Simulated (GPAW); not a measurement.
Nb:

```
Nb
1.0
     2.71964    0.00000    0.00000
     0.00000    2.71964    0.00000
     0.00000    0.00000    2.71964
Nb
1
Direct
  0.50000 0.50000 0.50000
```

The cell was built by a generator and needn't be a form met in nature.

```yaml
Program: GPAW 26.7.0
Task: relaxation of cell and atoms
Functional: TPSS
Potentials_or_basis: GPAW PAW data sets (gpaw-data 1.2.1)
Cutoff: 600 eV
Basis: pw
k_mesh: 8 × 8 × 8
Occupations: fermi-dirac, width 0.05 eV
Spin: no spin polarisation
```

At the start: pressure -4.4 GPa; volume 20.12 Å³/atom.

**Question.** How do energy, volume and symmetry change on relaxing?

**Answer.** Over 3 steps the energy falls by 9.3 meV/atom and the volume is 19.46 Å³/atom (-3.3 %); space group Pm-3m (No. 221, to 0.05 Å).

Step by step:
| step | energy change (eV) | largest force (eV/Å) | pressure (GPa) | volume (Å³) |
| --- | --- | --- | --- | --- |
| 1 | 0.0000 | 0.0000 | -4.41 | 20.12 |
| 2 | -0.0086 | 0.0000 | -1.30 | 19.64 |
| 3 | -0.0093 | 0.0000 | 0.04 | 19.46 |

Final structure:
```cif
data_structure
_symmetry_space_group_name_H-M 'P 1'
_symmetry_Int_Tables_number 1
_cell_length_a 2.6896
_cell_length_b 2.6896
_cell_length_c 2.6896
_cell_angle_alpha 90.000
_cell_angle_beta 90.000
_cell_angle_gamma 90.000
_cell_volume 19.46
loop_
_atom_site_label
_atom_site_type_symbol
_atom_site_fract_x
_atom_site_fract_y
_atom_site_fract_z
_atom_site_occupancy
Nb1 Nb 0.50000 0.50000 0.50000 1
```

Caveat: the real-space grid changes only in steps as the cell moves; the PAW data sets were made with another functional, which shifts forces and pressure a little.

Timing: the TPSS cell relaxation behind this took 57 s (wall time) on one thread of Arm Neoverse V1. The host was shared, so the time is rough.
